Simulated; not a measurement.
Input

```yaml
crystal:
  lattice:
    - [2.6925513868, 0.0, 0.0]
    - [0.0, 2.6925513868, 0.0]
    - [0.0, 0.0, 2.6925513868]
  atoms:
    - { symbol: W, position: [0.0, 0.0, 0.0] }
hamiltonian:
  xc: lda
  pseudopotentials:
    kind: paw
    paw:
      W: "pseudopotentials/W.paw"
basis:
  ecutwfc: 420
  fft_grid_basis: typed
kpoints:
  mp_grid: { grid: [14, 14, 14], shift: [0, 0, 0] }
magnetization:
  spin_polarized: false
scf:
  occupations: { method: fermi_dirac, width: 0.1 }
  lower_state_search: "off"
output:
  stress: true
```

Output

```
Warning: the record states the generating functional pbe (its physics header spells it `PBE`), which answers neither for hamiltonian.xc's functional nor for the lda family's — results may be inconsistent (PPs are generated against a specific XC)
Engine: dft, x86_64-unknown-linux-gnu
Pseudopotentials: kind: paw
Pseudopotential: W, paw, valence charge 14, recommended cutoff 420 eV (normal) 
Functional definition: SPW92
  exchange = slater_x
  correlation = pw_c
Crystal: 1 atoms, lattice volume = 19.521 Å³
Basis set: ecut = 420 eV, 389 PW (Γ)
Bands: 11, of which v1, the nominal top of the filled ones, is band 7 counted from 1 (6 counted from 0)
Symmetry: 48 space group operations
Space group: Pm-3m (ITA 221), of the structure as read, at distance tolerance 2.7e-5 Å
k-points: 120 of 2744
Non-local potential: W, projectors of the file, l = 0: 3, l = 1: 2, l = 2: 2, l = 3: 1
PAW form: soft (Blöchl's): semilocal exchange-correlation on the pseudo side does not see the compensation charge
PAW frozen core: W, regenerated for the run's functional, and the local potential with it (the file was generated under x = pbe(κ = 0.804, μ = 0.2195149727645171), c = pbe(β = 0.06672455060314922))
PAW one-centre angular grid: W, 590 points (default); XC on 64 Gauss nodes
Initial density: superposition of atomic densities (neutral atoms: chi_scale 0, normalization atom), corrected by the library's trained network
Initial wavefunctions: pseudopotential atomic-orbital guess
Functional: x = slater, c = lda
SCF iter   1: F=—  HF=-10128.229535 eV  |F-HF|=—  |Δ(HF+E_count)|=         —  Δρ=3.84e-3  dr2=1.93e-3  ethr=1.77e-3  ⟨swp⟩=5.0  Hψ=7292  notcnv=0
SCF iter   2: F=—  HF=-10128.229475 eV  |F-HF|=—  |Δ(HF+E_count)|=   5.98e-5  Δρ=2.36e-3  dr2=8.10e-4  ethr=1.38e-5  ⟨swp⟩=1.6  Hψ=2404  notcnv=0
SCF iter   3: F=—  HF=-10128.229382 eV  |F-HF|=—  |Δ(HF+E_count)|=   9.26e-5  Δρ=2.06e-4  dr2=4.20e-6  ethr=5.78e-6  ⟨swp⟩=2.1  Hψ=1588  notcnv=0
SCF iter   4: F=—  HF=-10128.229385 eV  |F-HF|=—  |Δ(HF+E_count)|=   2.59e-6  Δρ=4.54e-5  dr2=1.89e-7  ethr=3.00e-8  ⟨swp⟩=2.0  Hψ=2022  notcnv=0
iter 5 did not close the SCF: its close was put off for the readings that it lacked (scf_convergence_deferred on its scf_iter line)
SCF iter   5: F=-10128.229385 eV  HF=-10128.229385 eV  |F-HF|=4.39e-9  |Δ(HF+E_count)|=   8.82e-8  Δρ=7.68e-6  dr2=9.29e-9  ethr=1.35e-9  ⟨swp⟩=2.1  Hψ=2181  notcnv=0
SCF iter   6: F=-10128.229385 eV  HF=-10128.229385 eV  |F-HF|=1.91e-10  |Δ(HF+E_count)|=   1.60e-9  Δρ=1.64e-6  dr2=2.77e-10  ethr=6.64e-11  ⟨swp⟩=1.8  Hψ=4173  notcnv=0
SCF 1 converged in 6 iterations: F = -10128.229385 eV  dr2 = 2.77e-10
SCF converged after 6 iterations
Free energy (F): -10128.229385 eV
Harris-Foulkes:  -10128.229385 eV  (|F-HF|=1.91e-10)
Internal energy: -10128.185423 eV  (E = F + TS)
E sigma→0 (E₀):  -10128.207404 eV
Entropy (-TS):   -0.043962 eV (-43.962 meV/atom)
Fermi energy:    17.269087 eV
--- Per-component energies (eV) ---
  E_band       = -151.519186
  E_kinetic    = 445.891349
  E_local      = -807.072817  (includes V_loc(G=0)·N_el)
  E_nonlocal   = 8.382992
  E_hartree    = 283.535960
  E_xc         = -262.461636
  E_vxc        = -235.660385  (∫ρ·V_xc dr)
  E_paw        = -8309.717722  (= ΣΔE_a)
  E_vpaw       = -130.131736  (= ΣTr[D̂ρ^β])
  E_aug_tail   = -0.000066  (compensation charges beyond the density's cutoff)
  E_ewald      = -1487.026634
  E_core_change = 0.283153  (= ΣΔE_core)
  E_smearing   = -0.043962  (= −TS)
  E_closure    = 0.000000  (closes the sum)
  Σ components = -10128.229385   (vs F -10128.229385, Δ=0.00e0)
--- Stress (GPa, compression-positive) ---
      -21.435907       0.000000       0.000000
        0.000000     -21.435907       0.000000
        0.000000       0.000000     -21.435907
  P = ⅓ Tr σ = -21.4359 GPa (-214.359 kbar)
```

The run behind this took 0.69 s on 2 threads of Intel Xeon Platinum 8559C (Emerald Rapids). The host was shared, and the program was a development build.
